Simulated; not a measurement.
A relaxed cell of AlB3P4 is given with its symmetry left out. The cell was found from a structure generator's guess, not taken from experiment.

All numbers below come from DFT PBE, scalar-relativistic, plane waves, PAW. Cutoff 420 eV, Γ-centred mesh, Gaussian smearing, no spin polarisation.

```xyz
8
Lattice="3.3375 0.0000 0.0000 -1.6687 2.8903 0.0000 0.0000 0.0000 11.4063" Properties=species:S:1:pos:R:3 pbc="T T T"
Al    0.0000    1.9269    5.7530
B     0.0000    1.9269    0.0209
B     1.6687    0.9634    2.6513
B     1.6687    0.9634    8.7817
P     0.0000    1.9269    2.0169
P     0.0000    1.9269    8.1412
P     1.6687    0.9634    4.6277
P     1.6687    0.9634   10.7812
```

Formation energies are uncorrected and refer to the elements' standard structures at the same level. The references include black phosphorus.

(1) Find its symmetry and describe it.

(2) What is its formation energy per atom?

(3) Is it a metal?

Results:

(1) P3m1 (No. 156), with Al and B ordered on wurtzite sites. Conventional cell: a = 3.337 Å, c = 11.406 Å. Al is surrounded by 3 P at 2.23 Å and 1 P at 2.39 Å; B on its first site has 4 P at 2.00–2.03 Å; around B on its second site lie 4 P at 1.98–2.03 Å; P on its first site is surrounded by 4 B at 2.00–2.03 Å; 4 more sites not described.

(2) −0.26 eV/atom.

(3) There is no gap on the 12×12×4 mesh, but valence and conduction bands overlap by only 0.10 eV, so at this level it is a semimetal.

The last run used a 12×12×4 mesh (in the run's order of axes) for its 8-atom cell and Gaussian smearing of 0.10 eV. The zero gap may come from the functional, which often closes small gaps, or the cell may be a true semimetal. The reference form of P is held partly by dispersion forces, which this level lacks. Symmetry constrained the relaxation, so the result can be a saddle point. Another cell of AlB3P4 relaxed alike, in P-4m2, lies 50 meV/atom lower, so this cell isn't the stable form at this level.

Wall-clock times with 8 atoms in the input, where recorded: PBE single point, 5.1 s; PBE cell relaxation (3 runs), 34 to 96 s each. They ran on one thread of Intel Xeon at 2.7 GHz. Launch command: `dft run input.yaml --threads 1 --pin off --max-ram 2560MiB --backend cpu --events-out ev --progress --plain --runs-dir out`. Each time covers all that its run computed. The hosts were shared with other jobs. The program was a development build.
